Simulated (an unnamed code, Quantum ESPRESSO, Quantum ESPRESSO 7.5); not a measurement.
**Band edges of puckered SnTe, 1 layer under strain**

How do the band edges of puckered SnTe, 1 layer move against the vacuum when the sheet is stretched?

Calculated with Quantum ESPRESSO 7.5; plane-wave DFT, PBE, GBRV ultrasoft pseudopotentials (geometry by the unnamed code with PAW datasets; geometry under PBE).

### Step 1. Starting point

The cell holds 4 atoms: 2 Sn and 2 Te. Cell: a = 4.570 Å, b = 4.550 Å, c = 17.981 Å, α = 90.0°, β = 90.0°, γ = 90.0°. It derives from SnTe. Vacuum lies along c.

### Step 2. Relaxation with the unnamed code

A relaxation in the unnamed code fixes the structure of this slab for the runs on it.

The input, input.yaml:

```yaml
crystal:
  lattice:
    - [4.57, 0.0, 0.0]
    - [0.0, 4.55, 0.0]
    - [0.0, 0.0, 17.9808]
  atoms:
    - { symbol: Sn, position: [0.06, 0.0, 0.4171115857] }
    - { symbol: Te, position: [0.44, 0.5, 0.4226730735] }
    - { symbol: Te, position: [0.94, 0.0, 0.5773269265] }
    - { symbol: Sn, position: [0.56, 0.5, 0.5828884143] }
kpoints:
  mp_grid: { grid: [8, 8, 1] }
hamiltonian:
  xc: pbe
scf:
  occupations: { method: fermi_dirac, width: 0.05 }
  convergence: { dr2_threshold: 1.0e-08 }
efield:
  axis: 3
  dipole_correction: true
  ramp_position: 0.97
  ramp_width: 0.04
relax:
  f_tol: 0.01
  cell: { fix: [c, alpha, beta] }
output:
  write_potential: true
  write_density: true
  volumetric_format: npy
```

On the command line:

```
dft run input.yaml --threads 4 --pin off --max-ram 8192MiB --backend cpu --events-out ev --progress --plain --runs-dir out
```

Numbers of over 12 decimals in the logs are rounded to 6 here.

What it wrote:

```text
Warning: relax.cell: scf.convergence.dr2_threshold = 1e-8 eV is looser than the 4e-10 eV advised for a relaxation that steers and ends on the stress (1e-10 eV for each atom of the cell: 4). What an SCF threshold leaves in a stress goes as its square root, and in the free energy as the threshold itself, and one threshold admits the most on a small cell: [figures from the program's tests cut] Set scf.convergence.dr2_threshold to 4e-10 eV or tighter. The threshold is an SCF's pass mark: one that does not reach it within its budget of iterations ends unconverged, or closes short of it on a stop that the run arms, and scf.convergence.dr2_threshold's page says what that costs each kind of run
Engine: dft, aarch64-unknown-linux-gnu
Pseudopotentials: kind: paw
Pseudopotential: Sn, paw, valence charge 14, recommended cutoff 420 eV (normal), Sn.paw
Pseudopotential: Te, paw, valence charge 16, recommended cutoff 420 eV (normal), Te.paw
Functional definition: PBE
  parameter kappa = 0.804
  parameter beta = 0.066725
  exchange = pbe_x(kappa = kappa, mu = beta*pi^2/3)
  correlation = pbe_c(beta = beta)
Crystal: 4 atoms, lattice volume = 373.884 Å³
Basis set: ecut = 420 eV, 7325 PW (Γ), exchange–correlation on 64×64×250 points (8 copies of the dense FFT grid, shifted against one another)
Bands: 36, of which v1, the nominal top of the filled ones, is band 30 counted from 1 (29 counted from 0)
Symmetry: 2 space group operations
k-points: 25 of 64 (time reversal used)
Non-local potential: Sn, projectors of the file, l = 0: 2, l = 1: 2, l = 2: 2, l = 3: 2
Non-local potential: Te, projectors of the file, l = 0: 2, l = 1: 2, l = 2: 2, l = 3: 2
PAW form: soft (Blöchl's): semilocal exchange-correlation on the pseudo side does not see the compensation charge
PAW one-centre angular grid: Sn, 590 points (default); XC on 64 Gauss nodes
PAW one-centre angular grid: Te, 590 points (default); XC on 64 Gauss nodes
Initial density: superposition of atomic densities (neutral atoms: chi_scale 0, normalization atom), corrected by the library's trained network
Initial wavefunctions: pseudopotential atomic-orbital guess
Functional: x = pbe(κ = 0.804, μ = 0.219515), c = pbe(β = 0.066725)
SCF iter   1: F=—  HF=-26008.884746 eV  |F-HF|=—  |Δ(HF+E_count)|=         —  Δρ=1.08e-3  dr2=7.65e-3  ethr=1.77e-3  p=-0.000 e·Å  D=-8.35e-5 V/Å  ΔV_dip=0.00 eV  dr2_dipole=1.84e-7  V_vac-E_F(+/−)=4.01/4.01 eV  ⟨swp⟩=9.1  Hψ=4357  notcnv=0
efield: sawtooth ramp at fractional position 0.9700 (set: `efield.ramp_position`, or a place that a band, a saddle search or an elastic batch's reference lends), width 0.0400; the density the first Hamiltonian is built on has a dipole p = -0.000 e·Å; the dipole correction subtracts the counter field D = -8.35e-5 V/Å, which shifts the + side's vacuum level by +0.00 eV against the − side's; the planar-averaged density in the ramp window peaks in size at 4.1e-6 e/Å³
preconditioner: auto → Resta (q_TF=auto, 2.011 Å⁻¹)  ε∞=2.2  [insulator: Δε(μ)=1.132 eV  Ē_g=7.772 eV  σ=0.050 eV  W_gap=1.00  n_scr=58 (ndim 8)  ℏωp=8.6 eV  f_vac=0.612  D(μ)=0.00/eV (n_scr^D=0)  ε∞_Penn≈2.2  vacuum switching on, ρ_ref=4.4e-3 e/Å³]
SCF iter   2: F=—  HF=-26008.884487 eV  |F-HF|=—  |Δ(HF+E_count)|=   2.59e-4  Δρ=5.61e-4  dr2=2.04e-3  ethr=1.27e-5  p=0.000 e·Å  D=3.72e-5 V/Å  ΔV_dip=-0.00 eV  dr2_dipole=4.35e-7  V_vac-E_F(+/−)=3.97/3.97 eV  ⟨swp⟩=2.4  Hψ=1904  notcnv=0  defer=11
SCF iter   3: F=—  HF=-26008.884496 eV  |F-HF|=—  |Δ(HF+E_count)|=   9.56e-6  Δρ=2.44e-4  dr2=3.41e-4  ethr=3.41e-6  p=-0.000 e·Å  D=-1.22e-4 V/Å  ΔV_dip=0.00 eV  dr2_dipole=1.39e-6  V_vac-E_F(+/−)=3.94/3.93 eV  ⟨swp⟩=2.6  Hψ=1371  notcnv=0  defer=11
SCF iter   4: F=—  HF=-26008.884703 eV  |F-HF|=—  |Δ(HF+E_count)|=   2.06e-4  Δρ=8.16e-5  dr2=7.58e-5  ethr=5.69e-7  p=0.001 e·Å  D=3.79e-4 V/Å  ΔV_dip=-0.01 eV  dr2_dipole=1.58e-5  V_vac-E_F(+/−)=3.91/3.92 eV  ⟨swp⟩=2.1  Hψ=1365  notcnv=0  defer=11
SCF iter   5: F=—  HF=-26008.884680 eV  |F-HF|=—  |Δ(HF+E_count)|=   2.31e-5  Δρ=5.63e-5  dr2=1.15e-4  ethr=1.26e-7  p=-0.001 e·Å  D=-6.36e-4 V/Å  ΔV_dip=0.01 eV  dr2_dipole=4.47e-5  V_vac-E_F(+/−)=3.91/3.90 eV  ⟨swp⟩=2.1  Hψ=1349  notcnv=0  defer=11
SCF iter   6: F=—  HF=-26008.884663 eV  |F-HF|=—  |Δ(HF+E_count)|=   1.65e-5  Δρ=2.53e-5  dr2=8.55e-6  ethr=1.26e-7  p=0.000 e·Å  D=1.26e-4 V/Å  ΔV_dip=-0.00 eV  dr2_dipole=1.61e-6  V_vac-E_F(+/−)=3.91/3.91 eV  ⟨swp⟩=2.0  Hψ=972  notcnv=0  defer=11
SCF iter   7: F=—  HF=-26008.884663 eV  |F-HF|=—  |Δ(HF+E_count)|=   1.13e-7  Δρ=5.80e-6  dr2=1.42e-7  ethr=1.43e-8  p=0.000 e·Å  D=8.37e-6 V/Å  ΔV_dip=-0.00 eV  dr2_dipole=3.46e-9  V_vac-E_F(+/−)=3.91/3.91 eV  ⟨swp⟩=2.4  Hψ=1200  notcnv=0  defer=11
SCF iter   8: F=—  HF=-26008.884663 eV  |F-HF|=—  |Δ(HF+E_count)|=   1.55e-7  Δρ=1.78e-6  dr2=1.38e-8  ethr=2.36e-10  p=0.000 e·Å  D=2.52e-6 V/Å  ΔV_dip=-0.00 eV  dr2_dipole=1.07e-10  V_vac-E_F(+/−)=3.91/3.91 eV  ⟨swp⟩=2.0  Hψ=1374  notcnv=0  defer=11
SCF iter   9: F=-26008.884663 eV  HF=-26008.884663 eV  |F-HF|=6.55e-10  |Δ(HF+E_count)|=   1.78e-9  Δρ=5.31e-7  dr2=1.52e-9  ethr=1.67e-11  p=0.000 e·Å  D=1.61e-6 V/Å  ΔV_dip=-0.00 eV  dr2_dipole=7.97e-16  V_vac-E_F(+/−)=3.91/3.91 eV  ⟨swp⟩=8.9  Hψ=5334  notcnv=0
SCF 1 converged in 9 iterations: F = -26008.884663 eV  dr2 = 1.52e-9
  greatest PAW one-centre occupation: 0.998 electrons in one spin orbital (limit 2), on the Te atom at site 2 (counted from 0), in its partial waves of l = 2
relax step   1: F+E_penalty+E_count = -26008.88466309 eV  Δ(F+E_penalty+E_count) = +0.000e0 eV  max|allowed force component| = 1.010e0 eV/Å  Δτ_max = 0.0000 Å  P = +1.291 GPa  Ω = 373.884 Å³  fix = [c, alpha, beta]  reactions: c +0.365 GPa; beta +0.000 GPa/rad  (9 SCF iters, accepted)
Crystal: 4 atoms, lattice volume = 384.410 Å³
Basis set: ecut = 420 eV, 7493 PW (Γ), exchange–correlation on 64×64×250 points (8 copies of the dense FFT grid, shifted against one another)
Initial density: handed on by an earlier stage of this run
Initial wavefunctions: those handed on with the density
iter 1 solved again at ethr=2.31e-4 eV; its pass at ethr=3.10e-3 eV (dr2=1.39e-1 eV) is discarded
SCF iter   1: F=—  HF=-26009.206469 eV  |F-HF|=—  |Δ(HF+E_count)|=         —  Δρ=4.60e-3  dr2=1.40e-1  ethr=2.31e-4  p=-0.000 e·Å  D=-5.02e-6 V/Å  ΔV_dip=0.00 eV  dr2_dipole=4.90e-10  V_vac-E_F(+/−)=3.77/3.77 eV  ⟨swp⟩=1.7  Hψ=5149  notcnv=0
[...]
relax step   4: F+E_penalty+E_count = -26009.22904603 eV  Δ(F+E_penalty+E_count) = -3.209e-2 eV  max|allowed force component| = 8.063e-2 eV/Å  Δτ_max = 0.1926 Å  P = -0.075 GPa  Ω = 377.365 Å³  energy of the carried Pulay correction = -2.165e-4 eV  fix = [c, alpha, beta]  reactions: c -0.036 GPa; beta +0.000 GPa/rad  (9 SCF iters, accepted)
[...]
relax step   5: F+E_penalty+E_count = -26009.23646742 eV  Δ(F+E_penalty+E_count) = -7.421e-3 eV  max|allowed force component| = 2.010e-2 eV/Å  Δτ_max = 0.0697 Å  P = +0.007 GPa  Ω = 377.185 Å³  energy of the carried Pulay correction = -2.054e-4 eV  fix = [c, alpha, beta]  reactions: c -0.003 GPa; beta -0.000 GPa/rad  (8 SCF iters, accepted)
[...]
relax step   6: F+E_penalty+E_count = -26009.23701886 eV  Δ(F+E_penalty+E_count) = -5.514e-4 eV  max|allowed force component| = 2.971e-3 eV/Å  Δτ_max = 0.0132 Å  P = +0.004 GPa  Ω = 376.995 Å³  energy of the carried Pulay correction = -1.936e-4 eV  fix = [c, alpha, beta]  reactions: c +0.003 GPa; beta +0.000 GPa/rad  (8 SCF iters, accepted)
Initial wavefunctions: pseudopotential atomic-orbital guess (no wavefunctions were taken with the density)
iter 1 solved again at ethr=1.29e-6 eV; its pass at ethr=3.10e-3 eV (dr2=7.77e-4 eV) is discarded
SCF iter   1: F=—  HF=-26009.235610 eV  |F-HF|=—  |Δ(HF+E_count)|=         —  Δρ=6.77e-5  dr2=4.52e-7  ethr=1.29e-6  p=0.000 e·Å  D=1.52e-6 V/Å  ΔV_dip=-0.00 eV  dr2_dipole=3.53e-11  V_vac-E_F(+/−)=3.77/3.77 eV  ⟨swp⟩=3.0  Hψ=6399  notcnv=0
efield: sawtooth ramp at fractional position 0.9700 (set: `efield.ramp_position`, or a place that a band, a saddle search or an elastic batch's reference lends), width 0.0400; the density the first Hamiltonian is built on has a dipole p = 0.000 e·Å; the dipole correction subtracts the counter field D = 1.52e-6 V/Å, which shifts the + side's vacuum level by -0.00 eV against the − side's; the planar-averaged density in the ramp window peaks in size at 1.3e-6 e/Å³
eigensolver tolerance schedule: the retry pair's looser diagonalisation over-reported the residual by 1717.25 of it (diagonalisation noise at 2.54 of the residual, at the tolerance the schedule requests for it); recorded, not acted on — ethr = c·dr2/N_el stays at c = 1.0e-1
preconditioner: auto → Resta (q_TF=auto, 2.008 Å⁻¹)  ε∞=2.3  [insulator: Δε(μ)=0.907 eV  Ē_g=7.462 eV  σ=0.050 eV  W_gap=1.00  n_scr=58 (ndim 8)  ℏωp=8.6 eV  f_vac=0.612  D(μ)=0.00/eV (n_scr^D=0)  ε∞_Penn≈2.3  vacuum switching on, ρ_ref=4.0e-3 e/Å³]
SCF iter   2: F=—  HF=-26009.236654 eV  |F-HF|=—  |Δ(HF+E_count)|=   1.04e-3  Δρ=3.40e-5  dr2=1.36e-7  ethr=7.53e-10  p=0.000 e·Å  D=2.56e-7 V/Å  ΔV_dip=-0.00 eV  dr2_dipole=1.02e-10  V_vac-E_F(+/−)=3.77/3.77 eV  ⟨swp⟩=3.0  Hψ=2137  notcnv=0
SCF iter   3: F=—  HF=-26009.237037 eV  |F-HF|=—  |Δ(HF+E_count)|=   3.83e-4  Δρ=1.52e-5  dr2=2.18e-8  ethr=2.27e-10  p=0.000 e·Å  D=2.67e-6 V/Å  ΔV_dip=-0.00 eV  dr2_dipole=3.60e-10  V_vac-E_F(+/−)=3.77/3.77 eV  ⟨swp⟩=3.0  Hψ=1499  notcnv=0
SCF iter   4: F=—  HF=-26009.237194 eV  |F-HF|=—  |Δ(HF+E_count)|=   1.57e-4  Δρ=1.13e-6  dr2=1.61e-8  ethr=1.67e-11  p=-0.000 e·Å  D=-5.17e-6 V/Å  ΔV_dip=0.00 eV  dr2_dipole=5.68e-9  V_vac-E_F(+/−)=3.77/3.77 eV  ⟨swp⟩=13.5  Hψ=6548  notcnv=0
SCF iter   5: F=-26009.237196 eV  HF=-26009.237195 eV  |F-HF|=9.54e-7  |Δ(HF+E_count)|=   9.66e-7  Δρ=6.86e-7  dr2=3.37e-9  ethr=1.67e-11  p=0.000 e·Å  D=3.52e-6 V/Å  ΔV_dip=-0.00 eV  dr2_dipole=8.42e-10  V_vac-E_F(+/−)=3.77/3.77 eV  ⟨swp⟩=7.2  Hψ=5165  notcnv=0
SCF 7 converged in 5 iterations: F = -26009.237196 eV  dr2 = 3.37e-9
relax step   7: F+E_penalty+E_count = -26009.23719605 eV  Δ(F+E_penalty+E_count) = -1.772e-4 eV  max|allowed force component| = 2.947e-3 eV/Å  Δτ_max = 0.0000 Å  P = +0.003 GPa  Ω = 376.995 Å³  fix = [c, alpha, beta]  reactions: c +0.003 GPa; beta +0.000 GPa/rad  stress off target by 1.58e-2 GPa on what of the cell is left free  SCF on the basis re-selected at this cell (its energy is not comparable with the rows above)  (5 SCF iters)
basis re-selected at this cell: Δ(F+E_penalty+E_count) = -1.772e-4 eV, ΔP = -0.001 GPa vs the last step (what re-selecting the basis moved, of the pressure what is left beyond the Pulay correction that the steps carried, after the strain that the cell walked since its last selection, with what the two solves' SCF thresholds leave and, on support functions, any second-order correction that the steps lacked; it is no m [...]
WARN: The input density's exchange-correlation potential varies sharply where the density is thin. Do not read a vacuum level from v_tot or v_xc, or from such a field of the output density. On a cell that repeats whose density bears no net charge and no dipole along the vacuum's axis use v_es (v_loc + v_h of the components); under efield.dipole_correction with no amplitude use v_es + v_field, which holds any external [...]
SCF converged after 5 iterations
Free energy (F): -26009.237196 eV
Harris-Foulkes:  -26009.237195 eV  (|F-HF|=9.54e-7)
Internal energy: -26009.237184 eV  (E = F + TS)
E sigma→0 (E₀):  -26009.237190 eV
Entropy (-TS):   -0.000012 eV (-0.003 meV/atom)
Fermi energy:    0.694213 eV
Dipole field:    D = -0.000025 V/Å  (p = -0.000052 e·Å, saw-weighted, corrected)
Work function:   Φ+ = 3.7700 eV   Φ− = 3.7695 eV
Levels:          The Fermi level and band energies are counted from a zero that moves with the ramp; work functions are not
--- Per-component energies (eV) ---
  E_band       = -1241.147131
  E_kinetic    = 729.680345
  E_local      = -27329.386647  (includes V_loc(G=0)·N_el)
  E_nonlocal   = -686.105931
  E_hartree    = 13952.376424
  E_xc         = -1013.632318
  E_vxc        = -399.307696  (∫ρ·V_xc dr)
  E_paw        = -17591.284765  (= ΣΔE_a)
  E_vpaw       = -1460.786532  (= ΣTr[D̂ρ^β])
  E_aug_tail   = -0.000375  (compensation charges beyond the density's cutoff)
  E_efield     = 0.000000  (sawtooth field / dipole correction)
  E_vefield    = 0.000269  (∫n·V_field dr)
  E_ewald      = 5929.116083
  E_smearing   = -0.000012  (= −TS)
  E_closure    = -0.000000  (closes the sum)
  Σ components = -26009.237196   (vs F -26009.237196, Δ=0.00e0)
--- Forces (eV/Å), atoms counted from 1 ---
  atom   1  Sn    -0.00116616     0.00000000     0.00101178
  atom   2  Te     0.00117044     0.00000000    -0.00292909
  atom   3  Te     0.00115919     0.00000000     0.00294863
  atom   4  Sn    -0.00116456     0.00000000    -0.00102614
  max |Σ_I F_I| component: 5.17e-6 eV/Å
--- Stress (GPa, compression-positive) ---
       -0.010296       0.000000      -0.000007
        0.000000       0.015758       0.000000
       -0.000007       0.000000       0.002723
  P = ⅓ Tr σ = 0.0027 GPa (0.027 kbar)
--- Band table (eV; the first three rows and the last of 25) ---
  k-point 0: bands = [... 26 lower, -2.6140, -1.5270, -1.5045, -0.7176, 1.6703, 3.0759, 3.6817, 3.8673, ... 2 higher]
  k-point 1: bands = [... 26 lower, -2.3952, -1.4732, -1.1287, -0.7540, 1.6312, 3.1497, 3.3172, 3.3370, ... 2 higher]
  k-point 2: bands = [... 26 lower, -1.9613, -1.2403, -0.8843, -0.4721, 1.6229, 2.1054, 2.2539, 3.0723, ... 2 higher]
  k-point 24: bands = [... 26 lower, -3.0247, -3.0247, -1.5718, -1.5718, 2.9357, 2.9357, 3.8823, 3.8823, ... 2 higher]
--- Relaxed structure (6 steps of the walk, 6 accepted, 1 SCFs on fresh bases) ---
  F+E_penalty+E_count = -26009.23719605 eV   max|allowed force component| = 2.947e-3 eV/Å   (the final SCF, on the basis selected at the relaxed cell)
  cell:  # Å, volume = 376.9948 Å³
    - [4.612895, 5.354515866062639e-19, 0]
    - [5.331082536233043e-19, 4.545198, 0]
    - [0, 0, 17.9808]
  atoms:
    - { symbol: Sn, position: [0.018435, 0, 0.425155] }
    - { symbol: Te, position: [0.481564, 0.500000, 0.412328] }
    - { symbol: Te, position: [0.981565, 0, 0.587672] }
    - { symbol: Sn, position: [0.518435, 0.500000, 0.574845] }
```

Elapsed: 41 s, on 4 threads of Arm Neoverse V2, shared host; peak memory 0.85 GiB.

Relaxation path:

```
step  energy less that of the first step (eV)  largest force component (eV/Å)  pressure (GPa)  volume (Å³)
   1                                   0.0000                          1.0104            1.29       373.88
   2                                  -0.2925                          0.4050           -0.42       384.41
   3                                  -0.3123                          0.3351           -0.23       379.32
   4                                  -0.3444                          0.0806           -0.08       377.36
   5                                  -0.3518                          0.0201            0.01       377.19
   6                                  -0.3524                          0.0030            0.00       376.99
  7*                                  -0.3525                          0.0029            0.00       376.99
```

Relaxation steps marked * repeat the geometry before them on a plane-wave basis chosen anew for their cell, so energy and pressure can jump there.

Forces are held to the 2 operations that the run works with; a distortion that breaks them can't arise in this run.

```
cell as run  before  after  change
      a (Å)   4.570  4.613  +0.9 %
      b (Å)   4.550  4.545  -0.1 %
```

The atoms that moved most (Å, along periodic axes as changes of fractional coordinates times the final cell, across vacuum about the mean position):

```
atom      dx     dy      dz  length
 Te3   0.192  0.000   0.186   0.267
 Te2   0.192  0.000  -0.186   0.267
 Sn4  -0.192  0.000  -0.145   0.240
 Sn1  -0.192  0.000   0.145   0.240
```

The relaxed structure:

```xyz
4
Lattice="4.6129 0.0000 0.0000 0.0000 4.5452 0.0000 0.0000 0.0000 17.9808" Properties=species:S:1:pos:R:3
Sn    0.0850    0.0000    7.6446
Te    2.2214    2.2726    7.4140
Te    4.5279    0.0000   10.5668
Sn    2.3915    2.2726   10.3362
```

Numbers from this step:

| Item | Value |
| --- | --- |
| free energy | -26009.2372 eV |
| Fermi energy | 0.6942 eV |
| gap by band count | 0.9066 eV |
| symmetry operations | 2 |
| dipole along the normal | -5.19e-5 e·Å |
| vacuum level at the upper face over a Fermi level inside the gap | 3.770 eV |
| vacuum level at the lower face over a Fermi level inside the gap | 3.770 eV |

(Continued in part 2 of 2.)

[Logs are printed without paths, hosts, clocks, repeated set-up lines and the standing remarks that a program may print on its own settings, such as how far it seeks lower states.]

[Hosts, paths, dates, database ids (printed as entryN), source tags and the programs' standing remarks are cut or masked in the printed files.]

[Maps of the electrostatic potential energy from the unnamed code leave out the sawtooth potential of an applied field or a dipole correction, so their vacuum need not be flat; planar profiles and work functions include it.]
